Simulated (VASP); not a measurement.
The system is MoBr3.

```xyz
8
Lattice="7.0056 0.0000 0.0000 -3.5028 6.0670 0.0000 0.0000 0.0000 5.9416" Properties=species:S:1:pos:R:3 pbc="T T T"
Mo    0.0000    0.0000    0.0000
Mo    0.0000    0.0000    2.9708
Br    2.1959    0.0000    1.4854
Br    4.8097    0.0000    4.4562
Br   -1.0980    1.9017    1.4854
Br    1.0980    1.9017    4.4562
Br   -2.4048    4.1653    4.4562
Br    2.4048    4.1653    1.4854
```

The cell was built by a generator and needn't be a form met in nature.

| Item | Value |
| --- | --- |
| Program | VASP 6.6.1 |
| Task | relaxation of cell and atoms |
| Functional | PBE |
| Potentials or basis | VASP PAW PBE potentials, release 64 (Mo_sv, Br) |
| Cutoff | 520 eV |
| k mesh | 3 × 3 × 3 |
| Occupations | gaussian, width 0.15 eV |
| Spin | no spin polarisation |

At the start: pressure -3.1 GPa; volume 31.57 Å³/atom.

Problem. How do energy, volume and symmetry change on relaxing?

Solution. Over 21 steps the energy falls by 52.0 meV/atom and the volume is 33.50 Å³/atom (+6.1 %); space group P6_3/mcm (No. 193, to 0.05 Å).

Step by step:
```csv
step,energy change (eV),largest force (eV/Å),pressure (GPa),volume (Å³)
1,0.0000,0.7227,-3.14,252.54
2,-0.0726,0.6576,3.29,230.55
3,-0.1873,0.0096,0.08,239.69
4,-0.1873,0.0189,0.16,239.44
5,-0.2001,0.0323,0.18,239.72
6,-0.2458,0.0603,0.24,240.46
7,-0.3379,0.0364,0.37,241.50
8,-0.1717,0.1962,1.25,241.72
9,-0.3610,0.0061,0.46,241.76
10,-0.3639,0.0314,0.51,241.86
11,-0.3434,0.4097,-1.23,250.88
12,-0.3678,0.1501,0.03,244.46
13,-0.3804,0.1230,-0.10,248.15
14,-0.3943,0.0870,-0.23,254.95
15,-0.3923,0.0094,-0.35,268.94
16,-0.3981,0.0592,-0.27,260.13
17,-0.4028,0.0945,0.38,260.66
18,-0.4030,0.0782,0.30,260.57
19,-0.4106,0.0388,0.28,263.19
20,-0.4130,0.0374,0.12,271.00
21,-0.4160,0.0058,0.13,267.99
```

Final structure:
```yaml
crystal:
  lattice:
    - [7.65522, 0.00000, 0.00000]
    - [-3.82761, 6.62962, 0.00000]
    - [0.00000, 0.00000, 5.28056]
  atoms:
    - { symbol: Mo, position: [0.00000, 0.00000, 0.00000] }
    - { symbol: Mo, position: [0.00000, 0.00000, 0.50000] }
    - { symbol: Br, position: [0.29480, 0.00000, 0.25000] }
    - { symbol: Br, position: [0.70520, 0.00000, 0.75000] }
    - { symbol: Br, position: [0.00000, 0.29480, 0.25000] }
    - { symbol: Br, position: [0.29480, 0.29480, 0.75000] }
    - { symbol: Br, position: [0.00000, 0.70520, 0.75000] }
    - { symbol: Br, position: [0.70520, 0.70520, 0.25000] }
```

The PBE cell relaxation behind this (8 atoms in its input) needed 6.2 min (wall time) on one MPI rank of Intel Xeon Platinum 8488C (Sapphire Rapids). The command was `mpirun -np 1 vasp_std > vasp.out`. The host was shared with other jobs, which can slow a run.
